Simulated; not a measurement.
# SnO2 (1T monolayer): converging the G0W0 gap

Wanted: a G0W0 gap for SnO2 (1T monolayer) that is converged in bands and cutoff, or an estimate of the limit.

Program: an electronic-structure code. Level of theory: G0W0 on PBEsol, plane waves, PAW; PAW set soft_1. Results are calculated unless marked as measured.

## (1) Set-up

The cell holds 3 atoms: 1 Sn and 2 O. Its edges and angles: a = 3.191 Å, b = 3.191 Å, c = 27.200 Å, α = 90.0°, β = 90.0°, γ = 120.0°. Vacuum lies along c.

The structure was relaxed with PBEsol. The runs that relaxed it are not among those shown. The Coulomb interaction is cut off across the vacuum.

## (2) 76 empty bands, screening to 27 eV

G0W0 replaces the xc potential by the self-energy, built once from these orbitals. Only a window of levels is corrected, while the sums run over the empty bands that the input names. This step takes PAW set soft_1 files.

The input, input.yaml:

```yaml
crystal:
  lattice:
    - [3.1913106965, 0.0, 0.0]
    - [-1.5956553482, 2.7637561345, 0.0]
    - [0.0, 0.0, 27.2]
  atoms:
    - { symbol: Sn, position: [0.0, 0.0, 0.5] }
    - { symbol: O, position: [0.3333333333, 0.6666666667, 0.5369635201] }
    - { symbol: O, position: [0.6666666667, 0.3333333333, 0.4630364799] }
  periodic: [true, true, false]
kpoints:
  mp_grid: { grid: [6, 6, 1] }
hamiltonian:
  xc: pbesol
  pseudopotentials: { kind: paw, paw: { folder: soft_1 }, xc_functional: pbe }
scf:
  occupations: { method: fixed }
gw:
  n_empty_bands: 76
  ecut_chi: 27.0
  qp_bands: [v2, c2]
  qp_kpoints: band_edges
  screening: { model: contour_deformation }
```

Launch:

```console
dft run input.yaml --threads 4 --pin off --max-ram 17510MiB --backend cpu --events-out ev --progress --plain --runs-dir out
```

Numbers of over 12 decimals in the logs are rounded to 6 here.

Output:

```text
Engine: dft, aarch64-unknown-linux-gnu
Pseudopotentials: kind: paw
Pseudopotential: Sn, paw, valence charge 14, recommended cutoff 420 eV (normal), soft_1/Sn.paw
Pseudopotential: O, paw, valence charge 6, recommended cutoff 420 eV (normal), soft_1/O.paw
Functional definition: PBEsol
  exchange = pbesol_x
  correlation = pbesol_c
Crystal: 3 atoms, lattice volume = 239.904 Å³
Basis set: ecut = 420 eV, 4759 PW (Γ)
Bands: 17, of which v1, the nominal top of the filled ones, is band 13 counted from 1 (12 counted from 0)
Symmetry: 12 space group operations
Space group: P-3m1 (ITA 164), of the structure as read, at distance tolerance 6.2e-5 Å
k-points: 7 of 36
Non-local potential: Sn, projectors of the file, l = 0: 2, l = 1: 2, l = 2: 2, l = 3: 1
Non-local potential: O, projectors of the file, l = 0: 2, l = 1: 2, l = 2: 1
PAW form: soft (Blöchl's): semilocal exchange-correlation on the pseudo side does not see the compensation charge
PAW frozen core: Sn, regenerated for the run's functional, and the local potential with it (the file was generated under x = pbe(κ = 0.804, μ = 0.219515), c = pbe(β = 0.066725))
PAW frozen core: O, regenerated for the run's functional, and the local potential with it (the file was generated under x = pbe(κ = 0.804, μ = 0.219515), c = pbe(β = 0.066725))
PAW one-centre angular grid: Sn, 590 points (default); XC on 64 Gauss nodes
PAW one-centre angular grid: O, 110 points (default); XC on 64 Gauss nodes
Initial density: superposition of atomic densities (neutral atoms: chi_scale 0, normalization atom)
Initial wavefunctions: pseudopotential atomic-orbital guess
Functional: x = pbesol(κ = 0.804, μ = 0.123457), c = pbesol(β = 0.046)
SCF iter   1: F=—  HF=-7073.686852 eV  |F-HF|=—  |Δ(HF+E_count)|=         —  Δρ=6.00e-2  dr2=9.20e0  ethr=3.10e-3  ⟨swp⟩=6.9  Hψ=730  notcnv=0  defer=11
preconditioner: auto → none  [insulator: Δε(μ)=4.442 eV  Ē_g=19.380 eV  n_scr=16 (ndim 8)  ℏωp=12.2 eV  f_vac=0.798  ε∞_Penn≈1.4]
SCF iter   2: F=—  HF=-7071.838160 eV  |F-HF|=—  |Δ(HF+E_count)|=    1.85e0  Δρ=4.29e-2  dr2=2.67e0  ethr=3.10e-3  ⟨swp⟩=5.3  Hψ=440  notcnv=0  defer=13
SCF iter   3: F=—  HF=-7071.088195 eV  |F-HF|=—  |Δ(HF+E_count)|=   7.50e-1  Δρ=9.94e-3  dr2=1.07e-1  ethr=3.10e-3  ⟨swp⟩=4.4  Hψ=362  notcnv=0  defer=12
SCF iter   4: F=—  HF=-7071.078299 eV  |F-HF|=—  |Δ(HF+E_count)|=   9.90e-3  Δρ=1.51e-3  dr2=3.05e-3  ethr=4.12e-4  ⟨swp⟩=3.3  Hψ=255  notcnv=0  defer=14
SCF iter   5: F=—  HF=-7071.076411 eV  |F-HF|=—  |Δ(HF+E_count)|=   1.89e-3  Δρ=4.31e-4  dr2=1.86e-4  ethr=1.17e-5  ⟨swp⟩=4.7  Hψ=364  notcnv=0  defer=14
SCF iter   6: F=—  HF=-7071.076365 eV  |F-HF|=—  |Δ(HF+E_count)|=   4.64e-5  Δρ=2.24e-4  dr2=7.01e-5  ethr=7.15e-7  ⟨swp⟩=3.1  Hψ=253  notcnv=0  defer=14
SCF iter   7: F=—  HF=-7071.076332 eV  |F-HF|=—  |Δ(HF+E_count)|=   3.27e-5  Δρ=5.51e-5  dr2=3.93e-6  ethr=2.70e-7  ⟨swp⟩=3.3  Hψ=263  notcnv=0  defer=14
SCF iter   8: F=—  HF=-7071.076332 eV  |F-HF|=—  |Δ(HF+E_count)|=   6.25e-7  Δρ=9.70e-6  dr2=1.31e-7  ethr=1.51e-8  ⟨swp⟩=2.9  Hψ=263  notcnv=0  defer=14
SCF iter   9: F=-7071.076332 eV  HF=-7071.076332 eV  |F-HF|=1.08e-10  |Δ(HF+E_count)|=   2.95e-8  Δρ=6.26e-7  dr2=5.93e-10  ethr=3.85e-10  ⟨swp⟩=17.1  Hψ=836  notcnv=0
SCF 1 converged in 9 iterations: F = -7071.076332 eV  dr2 = 5.93e-10
  greatest PAW one-centre occupation: 0.996 electrons in one spin orbital (limit 2), on the Sn atom at site 0 (counted from 0), in its partial waves of l = 2
NSCF: frozen V_eff on 7 k-points
G₀W₀ screening: q 1/7
[... further progress lines ...]
SCF converged after 9 iterations
Free energy (F): -7071.076332 eV
Harris-Foulkes:  -7071.076332 eV  (|F-HF|=1.08e-10)
Internal energy: -7071.076332 eV  (E = F + TS)
E sigma→0 (E₀):  -7071.076332 eV
Fermi energy:    -8.422941 eV
--- Per-component energies (eV) ---
  E_band       = -505.202985
  E_kinetic    = 506.378089
  E_local      = -42023.302238  (includes V_loc(G=0)·N_el)
  E_nonlocal   = 252.490716
  E_hartree    = 20717.492333
  E_xc         = -265.193153
  E_vxc        = -260.955828  (∫ρ·V_xc dr)
  E_paw        = -4613.334858  (= ΣΔE_a)
  E_vpaw       = -414.798314  (= ΣTr[D̂ρ^β])
  E_aug_tail   = 0.001861  (compensation charges beyond the density's cutoff)
  E_ewald      = 18354.035504
  E_core_change = 0.355415  (= ΣΔE_core)
  E_smearing   = -0.000000  (= −TS)
  E_closure    = -0.000000  (closes the sum)
  Σ components = -7071.076332   (vs F -7071.076332, Δ=0.00e0)
--- Band table (eV; the first three rows and the last of 7) ---
  k-point 0: bands = [... 9 lower, -9.5907, -9.0944, -9.0944, -9.0135, -5.6032, -2.5691, -0.1655, -0.1550]
  k-point 1: bands = [... 9 lower, -10.1737, -9.5853, -8.8953, -8.6514, -4.4384, -1.7047, 0.2463, 0.3978]
  k-point 2: bands = [... 9 lower, -10.9975, -9.6897, -8.7805, -8.5328, -3.0082, -1.0296, 1.1851, 1.9841]
  k-point 6: bands = [... 9 lower, -12.0156, -11.0418, -8.5476, -8.5476, -1.8720, 1.5987, 2.0413, 2.0413]
--- G₀W₀: contour deformation, 5 samples at zero and on the imaginary axis and 3 off it, 36 q-points, 76 empty bands' worth ---
  eigenvalues of the whole cell's RPA ε∞ on this k-mesh (on a slab, of 1 + 4πα/V) = 1.1043, 1.5839, 1.5839; static W/v taken at q = 0 is 0.752950
  gw.qp_kpoints: band_edges: 7 of 7 stored k-points solved, in 1 pass; an edge of the gap read off the rows below is read off those points alone
  `?` marks the rows in doubt; gw_qp.tsv's column doubts and the gw_qp event give each row's grounds
    ik  band        ε_KS         Σx   Σc(E_QP)       V_xc       Z   E_QP_lin       E_QP  E_QP is
     0    12     -9.0944   -26.5356     3.9595   -21.5327  0.7781   -10.1587   -10.1377  root
     0    13     -9.0135   -24.1482     4.3337   -18.4845  0.7615   -10.3885   -10.3435  root
     0    14     -5.6032   -13.3755    -2.0773   -17.0463  0.8335    -3.9834    -4.0098  root
     0    15     -2.5691    -9.5713    -2.9004   -14.1450  0.8369    -0.8606    -0.8957  root
     1    12     -8.8953   -26.2851     3.9121   -21.3580  0.7796    -9.9294    -9.9103  root
     1    13     -8.6514   -25.5274     4.4193   -19.8267  0.7655    -9.9706    -9.9328  root
     1    14     -4.4384   -14.3561    -2.3297   -18.5571  0.8238    -2.5199    -2.5671  root
     1    15     -1.7047    -9.1918    -3.0663   -13.9794  0.8310     0.0585     0.0167  root
     2    12     -8.7805   -26.2962     3.9019   -21.3677  0.7805    -9.8263    -9.8070  root
     2    13     -8.5328   -25.9961     4.5085   -20.1874  0.7652    -9.8721    -9.8329  root
     2    14     -3.0082   -14.6361    -2.9263   -19.8408  0.8135    -0.6302    -0.7298  root
     2    15     -1.0296    -7.5969    -3.2992   -12.6802  0.8357     0.8063     0.7545  root
     3    12     -8.7540   -26.3355     3.9052   -21.3946  0.7807    -9.8093    -9.7896  root
     3    13     -8.5218   -26.2005     4.5003   -20.3971  0.7659    -9.8644    -9.8248  root
     3    14     -2.7773   -13.6862    -3.0536   -19.0942  0.8189    -0.3220    -0.4228  root ?
     3    15     -0.8817    -8.4360    -3.4036   -13.7412  0.8301     1.0775     1.0200  root
     4    12     -9.0721   -25.6786     4.1435   -20.3663  0.7714   -10.2706   -10.2409  root
     4    13     -8.4997   -25.9375     4.4745   -20.1770  0.7662    -9.8232    -9.7857  root
     4    14     -3.1658   -14.9479    -2.8266   -19.9875  0.8118    -0.8626    -0.9529  root
     4    15     -0.5331    -8.2396    -3.2764   -13.2564  0.8228     1.2506     1.2073  root
     5    12     -8.8386   -25.8984     4.2506   -20.4482  0.7702   -10.0698   -10.0382  root
     5    13     -8.4229   -26.3119     4.4434   -20.6006  0.7683    -9.7263    -9.6909  root
     5    14     -2.3619   -14.6348    -3.1831   -20.2653  0.8090     0.2110     0.0855  root ?
     5    15      0.0316    -8.7305    -3.5431   -14.2258  0.8179     2.0447     1.9838  root
     6    12     -8.5476   -26.1851     4.3968   -20.5370  0.7686    -9.8336    -9.7990  root
     6    13     -8.5476   -26.1851     4.3968   -20.5370  0.7686    -9.8336    -9.7990  root
     6    14     -1.8720   -15.1059    -3.3800   -21.0335  0.7993     0.8277     0.6756  root ?
     6    15      1.5987    -8.5745    -4.0025   -14.6396  0.7881     3.6806     3.6613  root
```

Run time: 9.2 s. Hardware: 4 threads of Arm Neoverse V1, shared host; peak memory 0.57 GiB.

In the SCF lines HF is the Harris–Foulkes energy and dr2 the Hartree energy of the density residual, in eV; the loop may stop once dr2 is under the threshold and the program's other checks hold. Hψ counts applications of the Hamiltonian.

This step gave:

- bands summed: 89
- plane waves in the screening matrix: 89
- q-points in the mesh: 36
- G0W0 gap on the mesh: 5.681 eV
- k of the valence top: 0.1667, 0.3333, 0
- k of the conduction bottom: 0, 0, 0
- starting gap on the mesh: 2.820 eV
- Z at the valence top: 0.7683
- Z at the conduction bottom: 0.8335
- least direct G0W0 gap on the computed points: 6.128 eV

The gap on the mesh goes from 2.82 eV to 5.68 eV, a correction of +2.86 eV. Between the two edge states, bare exchange in place of the xc potential would open the gap by 9.38 eV, and correlation takes back 6.52 eV.

## (3) 216 empty bands, screening to 54 eV

Another rung: the empty bands reach about as high as the screening cutoff, so the two stay in balance.

Edit input.yaml of step 2 so:

```diff
@@ -18,4 +18,4 @@
 gw:
-  n_empty_bands: 76
-  ecut_chi: 27.0
+  n_empty_bands: 216
+  ecut_chi: 54.0
   qp_bands: [v2, c2]
```

Output:

```text
[...]
Crystal: 3 atoms, lattice volume = 239.904 Å³
Basis set: ecut = 420 eV, 4759 PW (Γ)
Bands: 17, of which v1, the nominal top of the filled ones, is band 13 counted from 1 (12 counted from 0)
Symmetry: 12 space group operations
[...]
k-points: 7 of 36
[...]
SCF iter   1: F=—  HF=-7073.686852 eV  |F-HF|=—  |Δ(HF+E_count)|=         —  Δρ=6.00e-2  dr2=9.20e0  ethr=3.10e-3  ⟨swp⟩=6.9  Hψ=730  notcnv=0  defer=11
[...]
SCF iter   9: F=-7071.076332 eV  HF=-7071.076332 eV  |F-HF|=1.08e-10  |Δ(HF+E_count)|=   2.95e-8  Δρ=6.26e-7  dr2=5.93e-10  ethr=3.85e-10  ⟨swp⟩=17.1  Hψ=836  notcnv=0
SCF 1 converged in 9 iterations: F = -7071.076332 eV  dr2 = 5.93e-10
[...]
NSCF: frozen V_eff on 7 k-points
G₀W₀ screening: q 1/7
[... further progress lines ...]
SCF converged after 9 iterations
Free energy (F): -7071.076332 eV
[...]
Internal energy: -7071.076332 eV  (E = F + TS)
E sigma→0 (E₀):  -7071.076332 eV
Fermi energy:    -8.422941 eV
[...]
--- Band table (eV; the first three rows and the last of 7) ---
  k-point 0: bands = [... 9 lower, -9.5907, -9.0944, -9.0944, -9.0135, -5.6032, -2.5691, -0.1655, -0.1550]
  k-point 1: bands = [... 9 lower, -10.1737, -9.5853, -8.8953, -8.6514, -4.4384, -1.7047, 0.2463, 0.3978]
  k-point 2: bands = [... 9 lower, -10.9975, -9.6897, -8.7805, -8.5328, -3.0082, -1.0296, 1.1851, 1.9841]
  k-point 6: bands = [... 9 lower, -12.0156, -11.0418, -8.5476, -8.5476, -1.8720, 1.5987, 2.0413, 2.0413]
[...]
0    12     -9.0944   -26.5356     4.1544   -21.5327  0.7618    -9.9561    -9.9429  root
     0    13     -9.0135   -24.1482     4.5831   -18.4845  0.7479   -10.1217   -10.0941  root
     0    14     -5.6032   -13.3755    -2.2522   -17.0463  0.8250    -4.1656    -4.1847  root
     0    15     -2.5691    -9.5713    -3.0864   -14.1450  0.8318    -1.0555    -1.0818  root
     1    12     -8.8953   -26.2851     4.1078   -21.3580  0.7631    -9.7263    -9.7146  root
     1    13     -8.6514   -25.5274     4.7017   -19.8267  0.7499    -9.6716    -9.6504  root
     1    14     -4.4384   -14.3561    -2.5026   -18.5571  0.8132    -2.7039    -2.7400  root
     1    15     -1.7047    -9.1918    -3.2566   -13.9794  0.8254    -0.1431    -0.1736  root
[...]
5    15      0.0316    -8.7305    -3.8034   -14.2258  0.8155     1.7681     1.7235  root
     6    12     -8.5476   -26.1851     4.6525   -20.5370  0.7527    -9.5636    -9.5433  root
     6    13     -8.5476   -26.1851     4.6525   -20.5370  0.7527    -9.5636    -9.5433  root
     6    14     -1.8720   -15.1059    -3.6291   -21.0335  0.7866     0.5371     0.4264  root ?
     6    15      1.5987    -8.5745    -4.2723   -14.6396  0.7793     3.4127     3.3915  root
```

Wall time 30 s (4 threads); peak memory 1.1 GiB; 1.9 min of CPU time.

Numbers from this step:

* bands summed: 229
* plane waves in the screening matrix: 183
* q-points in the mesh: 36
* G0W0 gap on the mesh: 5.232 eV
* k of the valence top: 0.1667, 0.3333, 0
* k of the conduction bottom: 0, 0, 0
* starting gap on the mesh: 2.820 eV
* Z at the valence top: 0.7521
* Z at the conduction bottom: 0.8250
* least direct G0W0 gap on the computed points: 5.758 eV

Against the run with 6×6×1 mesh, 76 empty bands, screening to 27 eV, PAW set soft_1 files, the gap moves by −0.45 eV.

## (4) 465 empty bands, screening to 90 eV

Edit input.yaml of step 3 so:

```diff
@@ -17,5 +17,6 @@
   occupations: { method: fixed }
+  convergence: { dr2_threshold: 1.0e-10 }
 gw:
-  n_empty_bands: 216
-  ecut_chi: 54.0
+  n_empty_bands: 465
+  ecut_chi: 90.0
   qp_bands: [v2, c2]
```

Output:

```text
[...]
Crystal: 3 atoms, lattice volume = 239.904 Å³
Basis set: ecut = 420 eV, 4759 PW (Γ)
Bands: 17, of which v1, the nominal top of the filled ones, is band 13 counted from 1 (12 counted from 0)
Symmetry: 12 space group operations
[...]
k-points: 7 of 36
[...]
1    15     -1.7047    -9.1917    -3.4006   -13.9794  0.8226    -0.2935    -0.3177  root
[...]
6    12     -8.5476   -26.1851     4.5255   -20.5370  0.7477    -9.6963    -9.6702  root
     6    13     -8.5476   -26.1851     4.5255   -20.5370  0.7477    -9.6963    -9.6702  root
     6    14     -1.8720   -15.1059    -3.9145   -21.0335  0.7808     0.2163     0.1412  root
     6    15      1.5988    -8.5745    -4.4944   -14.6396  0.7760     3.1809     3.1695  root
[key lines of the parts left out:]
SCF converged after 10 iterations
Free energy (F): -7071.076332 eV
Fermi energy:    -8.422911 eV
```

Wall time 2.3 min (4 threads); peak memory 2.3 GiB; 9 min of CPU time.

This step gave:

* bands summed: 478
* plane waves in the screening matrix: 505
* G0W0 gap on the mesh: 5.229 eV
* k of the valence top: 0.1667, 0.3333, 0
* k of the conduction bottom: 0, 0, 0
* starting gap on the mesh: 2.820 eV
* least direct G0W0 gap on the computed points: 5.810 eV

Against the run with 6×6×1 mesh, 216 empty bands, screening to 54 eV, PAW set soft_1 files, the gap moves by −0.003 eV.

## (5) 854 empty bands, screening to 135 eV

Edit input.yaml of step 4 so:

```diff
@@ -17,6 +17,5 @@
   occupations: { method: fixed }
-  convergence: { dr2_threshold: 1.0e-10 }
 gw:
-  n_empty_bands: 465
-  ecut_chi: 90.0
+  n_empty_bands: 854
+  ecut_chi: 135.0
   qp_bands: [v2, c2]
```

Output:

```text
[...]
Crystal: 3 atoms, lattice volume = 239.904 Å³
Basis set: ecut = 420 eV, 4759 PW (Γ)
Bands: 17, of which v1, the nominal top of the filled ones, is band 13 counted from 1 (12 counted from 0)
Symmetry: 12 space group operations
[...]
k-points: 7 of 36
[...]
1    15     -1.7047    -9.1918    -3.4998   -13.9794  0.8220    -0.3965    -0.4169  root
[...]
6    12     -8.5476   -26.1851     4.3580   -20.5370  0.7450    -9.8732    -9.8377  root
     6    13     -8.5476   -26.1851     4.3580   -20.5370  0.7450    -9.8732    -9.8377  root
     6    14     -1.8720   -15.1059    -4.1266   -21.0335  0.7787    -0.0149    -0.0710  root
     6    15      1.5987    -8.5745    -4.6362   -14.6396  0.7757     3.0360     3.0277  root
[key lines of the parts left out:]
SCF converged after 9 iterations
Free energy (F): -7071.076332 eV
Fermi energy:    -8.422941 eV
```

Run time: 9.9 min. Hardware: 4 threads; peak memory 5.2 GiB.

Numbers from this step:

- bands summed: 867
- plane waves in the screening matrix: 765
- G0W0 gap on the mesh: 5.290 eV
- k of the valence top: 0.1667, 0.3333, 0
- k of the conduction bottom: 0, 0, 0
- starting gap on the mesh: 2.820 eV
- least direct G0W0 gap on the computed points: 5.857 eV

Against the run with 6×6×1 mesh, 465 empty bands, screening to 90 eV, PAW set soft_1 files, the gap moves by +0.06 eV.

(Part 1 of 2 ends here.)

[Paths, hosts, dates, memory and timing lines, banners, echoed tables and standing remarks are left out of the program output.]

[Logs are printed without paths, hosts, clocks, repeated set-up lines and the standing remarks that a program may print on its own settings, such as how far it seeks lower states.]

[Runs of the session that timed out or met a known fault of the program may be left out.]

[Cells called generated may have been cut or substituted from an entry of the Crystallography Open Database or the Materials Project.]

[Hosts, paths, dates, database ids (printed as entryN), source tags and the programs' standing remarks are cut or masked in the printed files.]
